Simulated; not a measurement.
**AlGaAs2 (zincblende [001] superlattice) (Pmm2): a band-gap study from PBEsol to G0W0 at the band limit**

Wanted: the gap of AlGaAs2 (zincblende [001] superlattice) (Pmm2) by functionals, hybrids and G0W0, carried to the basis limit, with what remains uncertain.

Main program and level: unnamed code; density functionals, hybrids, G0W0, plane waves, PAW.

The structure was built from a prototype and need not be the compound's stable phase.

## (1) The starting structure

It takes space group P-4m2 (No. 115, tetragonal). Conventional cell: a = 4.000 Å, b = 4.000 Å, c = 11.315 Å, α = 90.00°, β = 90.00°, γ = 90.00°. Nearest to Ga lie 4 As at 2.45 Å. Nearest to As lie 4 Ga at 2.45 Å. Nearest to As lie 2 Al at 2.45 Å and 2 Ga at 2.45 Å. Nearest to Al lie 4 As at 2.45 Å. Nearest to As lie 4 Al at 2.45 Å. It derives from GaAs. Farther neighbours are not listed. That group holds within 0.01 Å; judged at 0.001 Å it is Pmm2 (No. 25).

Structure file:

```cif
data_structure
_symmetry_space_group_name_H-M 'P 1'
_symmetry_Int_Tables_number 1
_cell_length_a 4.0003
_cell_length_b 4.0003
_cell_length_c 11.3145
_cell_angle_alpha 90.000
_cell_angle_beta 90.000
_cell_angle_gamma 90.000
_cell_volume 181.06
loop_
_atom_site_label
_atom_site_type_symbol
_atom_site_fract_x
_atom_site_fract_y
_atom_site_fract_z
_atom_site_occupancy
Ga1 Ga 0.00000 0.00000 0.06258 1
As2 As 0.50000 0.00000 0.18742 1
Ga3 Ga 0.50000 0.50000 0.31226 1
As4 As 0.00000 0.50000 0.43711 1
Al5 Al 0.00000 0.00000 0.56195 1
As6 As 0.50000 0.00000 0.68711 1
Al7 Al 0.50000 0.50000 0.81226 1
As8 As 0.00000 0.50000 0.93742 1
```

The start is a generated structure, not a measured one. The default PAW set here is soft_1. Its files were made with PBE; for other functionals the partial waves and projectors stay those of PBE.

## (2) Relaxing the structure

Gaps follow bond lengths, so the structure is brought to rest first.

This step: DFT, PBEsol, plane waves, PAW.

Contents of input.yaml:

```yaml
crystal:
  lattice:
    - [4.0002798379, 0.0, 0.0]
    - [0.0, 4.0002798379, 0.0]
    - [0.0, 0.0, 11.3145044553]
  atoms:
    - { symbol: Ga, position: [0.0, 0.0, 0.0625784391] }
    - { symbol: As, position: [0.5, 0.0, 0.1874215609] }
    - { symbol: Ga, position: [0.5, 0.5, 0.3122646826] }
    - { symbol: As, position: [0.0, 0.5, 0.4371078043] }
    - { symbol: Al, position: [0.0, 0.0, 0.561950926] }
    - { symbol: As, position: [0.5, 0.0, 0.6871078043] }
    - { symbol: Al, position: [0.5, 0.5, 0.8122646826] }
    - { symbol: As, position: [0.0, 0.5, 0.9374215609] }
kpoints:
  mp_grid: { grid: [6, 6, 2] }
hamiltonian:
  xc: pbesol
  pseudopotentials: { kind: paw, paw: { folder: "./paw" } }
scf:
  occupations: { method: fermi_dirac, width: 0.02 }
relax:
  f_tol: 0.015
  max_steps: 100
  cell: {}
```

Started as:

```bash
> dft run input.yaml --threads 3 --pin off --max-ram 92160MiB --backend cuda --events-out ev --progress --plain --runs-dir out --devices 1 --max-vram 13GiB
```

Numbers of over 12 decimals in the logs are rounded to 6 here.

Output:

```text
Warning: <dir> the record states the generating functional pbe (its physics header spells it `PBE`), which answers neither for hamiltonian.xc's functional nor for the pbesol family's — results may be inconsistent (PPs are generated against a specific XC)
Warning: <dir> the record states the generating functional pbe (its physics header spells it `PBE`), which answers neither for hamiltonian.xc's functional nor for the pbesol family's — results may be inconsistent (PPs are generated against a specific XC)
Warning: <dir> the record states the generating functional pbe (its physics header spells it `PBE`), which answers neither for hamiltonian.xc's functional nor for the pbesol family's — results may be inconsistent (PPs are generated against a specific XC)
GPUs: using 1 of 1 available (devices: 1).
Engine: dft, x86_64-unknown-linux-gnu
Pseudopotentials: kind: paw
Pseudopotential: Ga, paw, valence charge 13, recommended cutoff 420 eV (normal), <dir>
Pseudopotential: As, paw, valence charge 15, recommended cutoff 420 eV (normal), <dir>
Pseudopotential: Al, paw, valence charge 3, recommended cutoff 420 eV (normal), <dir>
Functional definition: PBEsol
  exchange = pbesol_x
  correlation = pbesol_c
device memory: the entry about to start is reckoned to put 2.9 GiB on a device that reports 72.1 GiB free (of which the cap on the GPU budget leaves the run 13.0 GiB)
GPU FFT provider: cuFFT
GPU libraries: cuBLAS 13.8.2, cuFFT 12.4.0, cuSOLVER 12.3.4
Crystal: 8 atoms, lattice volume = 181.057 Å³
Basis set: ecut = 420 eV, 3549 PW (Γ), exchange–correlation on 54×54×160 points (8 copies of the dense FFT grid, shifted against one another)
Bands: 56, of which v1, the nominal top of the filled ones, is band 46 counted from 1 (45 counted from 0)
Symmetry: 4 space group operations
Space group: Pmm2 (ITA 25), of the structure as read, at distance tolerance 5.7e-5 Å
k-points: 32 of 72
Non-local potential: Ga, projectors of the file, l = 0: 2, l = 1: 2, l = 2: 3, l = 3: 1
Non-local potential: As, projectors of the file, l = 0: 2, l = 1: 2, l = 2: 3, l = 3: 1
Non-local potential: Al, projectors of the file, l = 0: 2, l = 1: 2, l = 2: 1
PAW form: soft (Blöchl's): semilocal exchange-correlation on the pseudo side does not see the compensation charge
PAW frozen core: Ga, regenerated for the run's functional, and the local potential with it (the file was generated under x = pbe(κ = 0.804, μ = 0.219515), c = pbe(β = 0.066725))
PAW frozen core: As, regenerated for the run's functional, and the local potential with it (the file was generated under x = pbe(κ = 0.804, μ = 0.219515), c = pbe(β = 0.066725))
[...]
SCF converged after 5 iterations
Free energy (F): -27790.597931 eV
Harris-Foulkes:  -27790.597931 eV  (|F-HF|=2.26e-10)
Internal energy: -27790.597931 eV  (E = F + TS)
E sigma→0 (E₀):  -27790.597931 eV
Fermi energy:    7.389089 eV
--- Per-component energies (eV) ---
  E_band       = -1212.012659
  E_kinetic    = 660.962507
  E_local      = -13466.932175  (includes V_loc(G=0)·N_el)
  E_nonlocal   = -1731.575605
  E_hartree    = 7533.130315
  E_xc         = -480.347978
  E_vxc        = -465.743556  (∫ρ·V_xc dr)
  E_paw        = -12702.709655  (= ΣΔE_a)
  E_vpaw       = -1274.984151  (= ΣTr[D̂ρ^β])
  E_aug_tail   = -0.000538  (compensation charges beyond the density's cutoff)
  E_ewald      = -7608.754760
  E_core_change = 5.629957  (= ΣΔE_core)
  E_smearing   = -0.000000  (= −TS)
  E_closure    = 0.000000  (closes the sum)
  Σ components = -27790.597931   (vs F -27790.597931, Δ=0.00e0)
--- Forces (eV/Å), atoms counted from 1 ---
  atom   1  Ga     0.00000000     0.00000000     0.00028835
  atom   2  As    -0.00000000    -0.00000000    -0.00065509
  atom   3  Ga     0.00000000    -0.00000000    -0.00090017
  atom   4  As    -0.00000000     0.00000000    -0.00112645
  atom   5  Al     0.00000000    -0.00000000    -0.00077063
  atom   6  As    -0.00000000     0.00000000    -0.00000306
  atom   7  Al     0.00000000    -0.00000000     0.00120645
  atom   8  As    -0.00000000    -0.00000000     0.00196086
  max |Σ_I F_I| component: 2.53e-7 eV/Å
--- Stress (GPa, compression-positive) ---
       -0.002593       0.000000      -0.000000
        0.000000      -0.004972       0.000000
       -0.000000       0.000000      -0.005128
  P = ⅓ Tr σ = -0.0042 GPa (-0.042 kbar)
--- Band table (eV; the first three rows and the last of 32) ---
  k-point 0: bands = [... 42 lower, 5.3213, 6.8422, 6.8423, 6.8437, 7.9132, 8.1743, 8.6403, 9.1232, ... 6 higher]
  k-point 1: bands = [... 42 lower, 6.1327, 6.1328, 6.3802, 6.3804, 8.2245, 8.5431, 9.0572, 9.1152, ... 6 higher]
  k-point 2: bands = [... 42 lower, 5.4194, 5.4386, 6.2569, 6.7532, 8.5604, 9.0431, 9.5158, 9.7279, ... 6 higher]
  k-point 31: bands = [... 42 lower, 4.0033, 4.0385, 4.0606, 4.0833, 9.0114, 9.2413, 9.3356, 9.5662, ... 6 higher]
--- Relaxed structure (3 steps of the walk, 3 accepted, 1 SCFs on fresh bases) ---
  F+E_penalty+E_count = -27790.59793090 eV   max|allowed force component| = 1.961e-3 eV/Å   (the final SCF, on the basis selected at the relaxed cell)
  cell:  # Å, volume = 182.0281 Å³
    - [4.012100, 0.0, 0.0]
    - [0.0, 4.012177, 0.0]
    - [0.0, 0.0, 11.308020]
  atoms:
    - { symbol: Ga, position: [0.0, 0.0, 0.062645] }
    - { symbol: As, position: [0.500000, 0.0, 0.187275] }
    - { symbol: Ga, position: [0.500000, 0.5, 0.311893] }
    - { symbol: As, position: [0.0, 0.5, 0.436977] }
    - { symbol: Al, position: [0.0, 0.0, 0.561936] }
    - { symbol: As, position: [0.500000, 0.0, 0.687261] }
    - { symbol: Al, position: [0.500000, 0.5, 0.812583] }
    - { symbol: As, position: [0.0, 0.5, 0.937548] }
```

Run time: 21 s. Hardware: 1 × NVIDIA H100 80GB HBM3 (shared by 6 runs) with 3 threads of AMD EPYC 7R13 (Zen 3), shared host; peak memory 1 GiB.

The steps of the relaxation:

```tsv
step	energy less that of the first step (eV)	largest force component (eV/Å)	pressure (GPa)	volume (Å³)
1	0.0000	0.0356	0.38	181.06
2	-0.0014	0.0064	0.03	181.93
3	-0.0014	0.0020	0.00	182.03
4*	-0.0016	0.0020	0.00	182.03
```

Relaxation steps marked * repeat the geometry before them on a plane-wave basis chosen anew for their cell, so energy and pressure can jump there.

Forces are held to the 4 operations that the run works with; a distortion that breaks them can't arise in this run.

```tsv
cell as run	before	after	change
a (Å)	4.000	4.012	+0.3 %
b (Å)	4.000	4.012	+0.3 %
c (Å)	11.315	11.308	-0.1 %
volume (Å³/atom)	22.63	22.75	+0.5 %
```

## (3) PBEsol bands

Levels along a band path, at the cheap level, show where the edges lie and whether the meshes to come will hold them.

Contents of input.yaml:

```yaml
crystal:
  lattice:
    - [4.0121004254, 0.0, 0.0]
    - [0.0, 4.0121774824, 0.0]
    - [0.0, 0.0, 11.3080197639]
  atoms:
    - { symbol: Ga, position: [0.0, 0.0, 0.0626448666] }
    - { symbol: As, position: [0.5, 0.0, 0.1872745596] }
    - { symbol: Ga, position: [0.5, 0.5, 0.3118934675] }
    - { symbol: As, position: [0.0, 0.5, 0.4369768512] }
    - { symbol: Al, position: [0.0, 0.0, 0.5619357869] }
    - { symbol: As, position: [0.5, 0.0, 0.6872607466] }
    - { symbol: Al, position: [0.5, 0.5, 0.8125828688] }
    - { symbol: As, position: [0.0, 0.5, 0.9375483135] }
kpoints:
  mp_grid: { grid: [6, 6, 2] }
  band_path:
    path:
      - [[0.0, 0.0, 0.0], [0.5, 0.0, 0.0], [0.5, 0.5, 0.0], [0.0, 0.5, 0.0], [0.0, 0.0, 0.0], [0.0, 0.0, 0.5], [0.5, 0.0, 0.5], [0.5, 0.5, 0.5], [0.0, 0.5, 0.5], [0.0, 0.0, 0.5]]
      - [[0.5, 0.0, 0.0], [0.5, 0.0, 0.5]]
      - [[0.0, 0.5, 0.0], [0.0, 0.5, 0.5]]
      - [[0.5, 0.5, 0.0], [0.5, 0.5, 0.5]]
    npoints: 10
hamiltonian:
  xc: pbesol
  pseudopotentials: { kind: paw, paw: { folder: "./paw" } }
scf:
  occupations: { method: fermi_dirac, width: 0.02 }
  n_extra_bands: 6
output:
  eigenvalues: true
  forces: true
  stress: true
  write_density: true
  write_potential: true
  elf: true
  volumetric_format: npy
```

Output:

```text
Warning: 4 symmetry operations that the atoms keep within the bar at which the run's group was sought (crystal.symmetry.tolerance 1.0e-5, or twice it) were not taken beside the 4 unitary ones that the detection took (of a slab, those that keep its plane). If the more symmetric cell is meant, write the vectors of crystal.lattice to more decimals, or, with the positions in fractional coordinates, give it by lengths and [...]
[...]
GPUs: using 1 of 1 available (devices: 1).
[...]
GPU FFT provider: cuFFT
GPU libraries: cuBLAS 13.8.2, cuFFT 12.4.0, cuSOLVER 12.3.4
Crystal: 8 atoms, lattice volume = 182.028 Å³
Basis set: ecut = 420 eV, 3549 PW (Γ), exchange–correlation on 54×54×160 points (8 copies of the dense FFT grid, shifted against one another)
Bands: 52, of which v1, the nominal top of the filled ones, is band 46 counted from 1 (45 counted from 0)
Symmetry: 4 space group operations
[...]
k-points: 32 of 72
[...]
GPU buffer pool allocated for 58320 grid points (all kernels)
[...]
SCF iter   1: F=—  HF=-27791.211554 eV  |F-HF|=—  |Δ(HF+E_count)|=         —  Δρ=4.16e-2  dr2=2.38e0  ethr=3.10e-3  ⟨swp⟩=6.5  Hψ=6170  notcnv=0
[...]
SCF iter   9: F=-27790.597931 eV  HF=-27790.597931 eV  |F-HF|=2.12e-8  |Δ(HF+E_count)|=   2.35e-7  Δρ=4.86e-6  dr2=2.85e-8  ethr=1.09e-10  ⟨swp⟩=13.0  Hψ=13135  notcnv=0
SCF 1 converged in 9 iterations: F = -27790.597931 eV  dr2 = 2.85e-8
[...]
NSCF: frozen V_eff on 124 k-points
SCF converged after 9 iterations
Free energy (F): -27790.597931 eV
[...]
Internal energy: -27790.597931 eV  (E = F + TS)
E sigma→0 (E₀):  -27790.597931 eV
Fermi energy:    7.389079 eV
[...]
--- Forces (eV/Å), atoms counted from 1 ---
  atom   1  Ga     0.00000000     0.00000000     0.00028395
  atom   2  As     0.00000000    -0.00000000    -0.00065504
  atom   3  Ga     0.00000000    -0.00000000    -0.00089582
  atom   4  As     0.00000000    -0.00000000    -0.00109902
  atom   5  Al     0.00000000    -0.00000000    -0.00076470
  atom   6  As     0.00000000    -0.00000000    -0.00000293
  atom   7  Al     0.00000000     0.00000000     0.00119997
  atom   8  As     0.00000000     0.00000000     0.00193304
  max |Σ_I F_I| component: 5.38e-7 eV/Å
--- Stress (GPa, compression-positive) ---
       -0.002550       0.000000      -0.000000
        0.000000      -0.004929      -0.000000
       -0.000000      -0.000000      -0.005085
  P = ⅓ Tr σ = -0.0042 GPa (-0.042 kbar)
--- Band table (eV; the first three rows and the last of 32) ---
  k-point 0: bands = [... 42 lower, 5.3213, 6.8422, 6.8423, 6.8436, 7.9132, 8.1742, 8.6403, 9.1232, ... 2 higher]
  k-point 1: bands = [... 42 lower, 6.1327, 6.1328, 6.3802, 6.3804, 8.2245, 8.5430, 9.0572, 9.1152, ... 2 higher]
  k-point 2: bands = [... 42 lower, 5.4194, 5.4386, 6.2569, 6.7531, 8.5604, 9.0431, 9.5158, 9.7278, ... 2 higher]
  k-point 31: bands = [... 42 lower, 4.0033, 4.0384, 4.0605, 4.0833, 9.0114, 9.2413, 9.3356, 9.5661, ... 2 higher]
```

The job ended after 17 s (1 × NVIDIA H100 80GB HBM3 (shared by 6 runs) with 3 threads; peak memory 1.1 GiB; 9.8 s of CPU time).

The column dr2 measures how far the density is from self-consistency, as an energy; F and HF (Harris–Foulkes) agree once it is small.

Numbers from this step:

| Quantity | Value |
| --- | --- |
| pressure | -0.004188 GPa |
| filled bands | 46 |
| gap | 1.070 eV |
| valence top at | Γ |
| conduction bottom at | Γ |
| least direct gap | 1.070 eV |

The gap is direct, at Γ.

The electronic bands at the labelled points (eV, zero at the top of the highest nominally filled band):

```tsv
point	band 43	band 44	band 45	band 46	band 47	band 48	band 49	band 50
Γ	-1.52	0.00	0.00	0.00	1.07	1.33	1.80	2.28
halfway	-1.30	-1.28	-1.18	-0.22	1.96	2.35	2.58	3.01
X	-0.98	-0.97	-0.97	-0.96	1.42	1.45	3.04	3.04
halfway	-2.27	-2.26	-1.74	-1.74	2.64	2.65	3.05	3.14
S	-2.42	-2.41	-2.41	-2.41	1.32	1.35	1.88	1.88
halfway	-2.27	-2.26	-1.74	-1.73	2.64	2.65	3.05	3.14
Y	-0.98	-0.97	-0.97	-0.96	1.42	1.45	3.04	3.04
halfway	-1.30	-1.28	-1.18	-0.22	1.96	2.35	2.58	3.01
Γ	-1.52	0.00	0.00	0.00	1.07	1.33	1.80	2.28
halfway	-1.08	-0.66	-0.17	-0.17	1.34	1.69	1.85	2.03
Z	-0.71	-0.71	-0.46	-0.46	1.38	1.70	2.21	2.27
halfway	-0.68	-0.60	-0.54	-0.49	1.63	2.09	2.30	2.44
U	-1.10	-1.06	-1.00	-0.98	2.16	2.22	2.76	2.79
halfway	-1.84	-1.83	-1.80	-1.80	2.11	2.17	2.46	2.49
R	-2.84	-2.81	-2.78	-2.76	2.17	2.40	2.49	2.72
halfway	-1.84	-1.83	-1.80	-1.80	2.11	2.17	2.46	2.49
T	-1.10	-1.06	-1.00	-0.98	2.16	2.22	2.76	2.79
halfway	-0.68	-0.60	-0.54	-0.49	1.63	2.09	2.30	2.44
Z	-0.71	-0.71	-0.46	-0.46	1.38	1.70	2.21	2.27
jump to X	-0.98	-0.97	-0.97	-0.96	1.42	1.45	3.04	3.04
halfway	-1.11	-1.07	-0.99	-0.97	1.75	1.79	2.96	2.97
U	-1.10	-1.06	-1.00	-0.98	2.16	2.22	2.76	2.79
jump to Y	-0.98	-0.97	-0.97	-0.96	1.42	1.45	3.04	3.04
halfway	-1.11	-1.07	-0.99	-0.97	1.75	1.79	2.96	2.97
T	-1.10	-1.06	-1.00	-0.98	2.16	2.22	2.76	2.79
jump to S	-2.42	-2.41	-2.41	-2.41	1.32	1.35	1.88	1.88
```

ELF in the ca plane at fractional y = 0.000, with atoms of Ga and As and Al within 0.2 Å of it. It is the smooth field of the valence electrons, not physical close to the nuclei.

Ten even steps from '_' (0.01) to '@' (0.89), each cell a mean:
```
..______::----..__________..----..__..::++**==..__________..::::
::::..::==****==::..________::--::..==%%@@%%##++--..________::::
::::--++%%%%##**++--..______....::==%%@@@@%%##**++--..______..::
..--**%%%%**++****++::__________..==%%@@%%**++******--..________
__--**##**::..--****==..________..==####++::..--**##++..________
__::**##++..__::****==..________..--**##++..__::**##++::________
..--**####==--==****--..________..==##%%##==::++****==..________
::--==##%%##******==..________..::==%%@@@@%%******++::________..
::::::--**####++==::________..::::--**@@@@@@##**==::________..::
::..__..--====::..________..::--..__..++%%##++--..________..::::
..__..__::--::..__________..----....==__--==::..__________..::::
```
Columns run along c (11.3 Å), rows up along a (4.0 Å). Atoms in or near the plane, at fractional coordinates: Ga at (0.06, 0.00), As at (0.19, 0.50), Al at (0.56, 0.00), As at (0.69, 0.50).

Valence density in the ca plane at fractional y = 0.000, with atoms of Ga and As and Al within 0.2 Å of it. It is the smooth field of the valence electrons, not physical close to the nuclei.

Ten steps, logarithmic in the rise over the least value, from '_' (0 e/Å³) to '@' (35 e/Å³), each cell a mean:
```
--##%%**::..__________________________________________________..
..--==::....__________________________........__________________
__..............____________________............________________
____....::====--..__________________....::====--..______________
______..--%%%%**::..__________________..==##@@**::..____________
______..==%%@@##::..__________________..==%%@@##::..____________
______..--**##==::..__________________..--**##==::..____________
____....::::::....__________________....::::::....______________
..::::::......________________________........__________________
::++**==....____________________________....__________________..
==%%@@##::..__________________________________________________..
```
Columns run along c (11.3 Å), rows up along a (4.0 Å). Atoms in or near the plane, at fractional coordinates: Ga at (0.06, 0.00), As at (0.19, 0.50), Al at (0.56, 0.00), As at (0.69, 0.50).

## (4) PBEsol+SOC

The many-body steps leave out spin-orbit coupling, so its effect is taken from a two-component run, with twice the bands.

This step: DFT, PBEsol with spin-orbit coupling, plane waves, PAW.

Contents of input.yaml:

```yaml
crystal:
  lattice:
    - [4.0121004254, 0.0, 0.0]
    - [0.0, 4.0121774824, 0.0]
    - [0.0, 0.0, 11.3080197639]
  atoms:
    - { symbol: Ga, position: [0.0, 0.0, 0.0626448666] }
    - { symbol: As, position: [0.5, 0.0, 0.1872745596] }
    - { symbol: Ga, position: [0.5, 0.5, 0.3118934675] }
    - { symbol: As, position: [0.0, 0.5, 0.4369768512] }
    - { symbol: Al, position: [0.0, 0.0, 0.5619357869] }
    - { symbol: As, position: [0.5, 0.0, 0.6872607466] }
    - { symbol: Al, position: [0.5, 0.5, 0.8125828688] }
    - { symbol: As, position: [0.0, 0.5, 0.9375483135] }
kpoints:
  mp_grid: { grid: [6, 6, 2] }
  band_path:
    path:
      - [0.0, 0.0, 0.0]
      - [0.5, 0.0, 0.0]
      - [0.5, 0.5, 0.0]
      - [0.0, 0.5, 0.0]
      - [0.0, 0.0, 0.5]
      - [0.5, 0.0, 0.5]
      - [0.5, 0.5, 0.5]
      - [0.0, 0.5, 0.5]
    npoints: 1
hamiltonian:
  xc: pbesol
  pseudopotentials: { kind: paw_fr, paw: { folder: "./paw" } }
scf:
  occupations: { method: fermi_dirac, width: 0.02 }
  n_extra_bands: 12
magnetization:
  noncollinear: true
  spin_orbit: true
output:
  eigenvalues: true
  forces: true
  stress: true
```

Output:

```text
[...]
GPUs: using 1 of 1 available (devices: 1).
[...]
non-collinear run that drives no moment, with spin-orbit: no starting moment large enough to seed its density (crystal.atoms[].spin), no starting occupations that ask for one, no magnetisation constraint and no magnetic field, so the semilocal B_xc is pinned to zero
[...]
k-point 0: bands = [... 88 lower, 6.9462, 6.9462, 6.9471, 6.9471, 7.9146, 7.9146, 8.1741, 8.1741, ... 8 higher]
  k-point 1: bands = [... 88 lower, 6.3013, 6.3013, 6.4667, 6.4667, 8.2242, 8.2242, 8.5428, 8.5428, ... 8 higher]
  k-point 2: bands = [... 88 lower, 6.2171, 6.2648, 6.7672, 6.7722, 8.5561, 8.5640, 9.0349, 9.0517, ... 8 higher]
  k-point 31: bands = [... 88 lower, 4.0689, 4.0689, 4.1006, 4.1006, 9.0094, 9.0094, 9.2393, 9.2393, ... 8 higher]
[key lines of the parts left out:]
SCF converged after 9 iterations
Magnetization: |M| = 0.0000 μB,  M = (+0.0000, +0.0000, +0.0000) μB
Free energy (F): -27791.235098 eV
Fermi energy:    7.437576 eV
P = ⅓ Tr σ = -0.0097 GPa (-0.097 kbar)
```

Run time: 26 s. Hardware: 1 × NVIDIA H100 80GB HBM3 (shared by 6 runs) with 3 threads; peak memory 1.1 GiB.

This step gave:

```
pressure             : -0.009731 GPa
gap                  : 0.9674 eV
valence top at       : Γ
conduction bottom at : Γ
least direct gap     : 0.9674 eV
```

The gap stands −0.10 eV against PBEsol.

(Continued in part 2 of 2.)

[Paths, hosts, dates, memory and timing lines, banners, echoed tables and standing remarks are left out of the program output.]

[Logs are printed without paths, hosts, clocks, repeated set-up lines and the standing remarks that a program may print on its own settings, such as how far it seeks lower states.]

[Runs of the session that timed out or met a known fault of the program may be left out.]

[Cells called generated may have been cut or substituted from an entry of the Crystallography Open Database or the Materials Project.]

[Hosts, paths, dates, database ids (printed as entryN), source tags and the programs' standing remarks are cut or masked in the printed files.]
